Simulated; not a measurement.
# One input, then a changed one: AgPt

First run: DFT, PBE, PAW with the program's default frozen-core files, scalar-relativistic.

Command: `dft run input.yaml --threads 2 --pin off --max-ram 5120MiB --backend cpu --events-out ev --progress --plain --runs-dir out` It took 12 s on 2 threads of Arm Neoverse N1, with other jobs on the host, peak memory 0.42 GiB.

```yaml
crystal:
  lattice:
    - [2.8071268695, 0.0, 0.0]
    - [-1.4035634348, 2.4310431807, 0.0]
    - [0.0, 0.0, 4.8243780062]
  atoms:
    - { symbol: Ag, position: [0.0, 0.0, 0.5] }
    - { symbol: Pt, position: [0.6666666667, 0.3333333333, 0.0] }
kpoints:
  mp_grid: { grid: [17, 17, 9] }
scf:
  occupations: { method: fermi_dirac, width: 0.05 }
hamiltonian:
  xc: pbe
  pseudopotentials: { kind: paw }
output:
  forces: true
  stress: true
  eigenvalues: true
  populations: true
  write_density: true
  write_potential: true
  elf: true
  volumetric_format: npy
```

The cell comes from a relaxation on PAW files under the same functional, begun from a database entry that needn't be the ground state.

It converges in 7 SCF iterations at a pressure of -0.02 GPa, cutoff 420 eV.

The input is then changed:

```diff
 scf:
-  occupations: { method: fermi_dirac, width: 0.05 }
+  occupations: { method: gaussian, width: 0.01 }
+  mixing: { preconditioner: none }
+  eigensolver: { kind: davidson }
 hamiltonian:
```

Predict the outcome of the changed run.

It converges in 6 SCF iterations at a pressure of -0.02 GPa, cutoff 420 eV, free energy +0.8 meV/atom against the first run's.
